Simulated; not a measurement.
# PrGe2Ru2, single run

The input file (plane waves):

```yaml
crystal:
  lattice:
    - [0.00436, 4.244051, -0.01292]
    - [4.252839, 0.00436, 0.008382]
    - [2.118746, 2.139392, -4.99728]
  atoms:
    - { symbol: Ru, position: [0.763055, 0.234493, 0.498725] }
    - { symbol: Ru, position: [0.222867, 0.708249, 0.520815] }
    - { symbol: Pr, position: [0.016668, 0.000807, 0.987251], spin: 2.1 }
    - { symbol: Ge, position: [0.381783, 0.360446, 0.270659] }
    - { symbol: Ge, position: [0.647309, 0.649375, 0.738724] }
kpoints:
  mp_grid: { grid: [5, 5, 4], shift: [0.5, 0.0, 0.0] }
magnetization:
  spin_polarized: true
scf:
  occupations: { method: cold, width: 0.0851 }
  max_iter: 50
hamiltonian:
  pseudopotentials: { kind: paw }
  xc: b3-lyp
basis:
  ecutwfc: 420
output:
  forces: true
  stress: true
  eigenvalues: true
```

Run with:

```bash
dft run input.yaml --threads 1 --pin off --max-ram 2560MiB --backend cpu --events-out ev --progress --plain --runs-dir out
```

Origin of the cell: a strained cell with displaced atoms, so it need not be a known compound.

Output:

```
Error: YAML parse error: error: line 21 column 7: hamiltonian.xc: unknown variant `b3-lyp`, expected one of `lda`, `lda-pw`, `pw92`, `pbe`, `pbesol`, `rpbe`, `revpbe`, `blyp`, `pbe0`, `revpbe0`, `b3lyp`, `b3lyp5`, `hse06`, `wpbeh`, `hiss`, `lc_wpbe`, `cam_b3lyp`, `hf`, `r2scan`, `r2scanh`, `r2scan0`, `r2scan50`
  --> <input>:21:7
   |
19 | hamiltonian:
20 |   pseudopotentials: { kind: paw }
21 |   xc: b3-lyp
   |       ^ hamiltonian.xc: unknown variant `b3-lyp`, expected one of `lda`, `lda-pw`, `pw92`, `pbe`, `pbesol`, `rpbe`, `revpbe`, `blyp`, `pbe0`, `revpbe0`, `b3lyp`, `b3lyp5`, `hse06`, `wpbeh`, `hiss`, `lc_wpbe`, `cam_b3lyp`, `hf`, `r2scan`, `r2scanh`, `r2scan0`, `r2scan50`
22 | basis:
23 |   ecutwfc: 420
   |
```

Q: Why did it fail?

A: It holds an unknown functional: `hamiltonian.xc` typed as b3-lyp. The input was rejected before any iteration.

The run behind this (5 atoms in its input) lasted 0.02 s of wall time on one thread of Arm Neoverse V1. The host was shared with other jobs. The program was a development build.
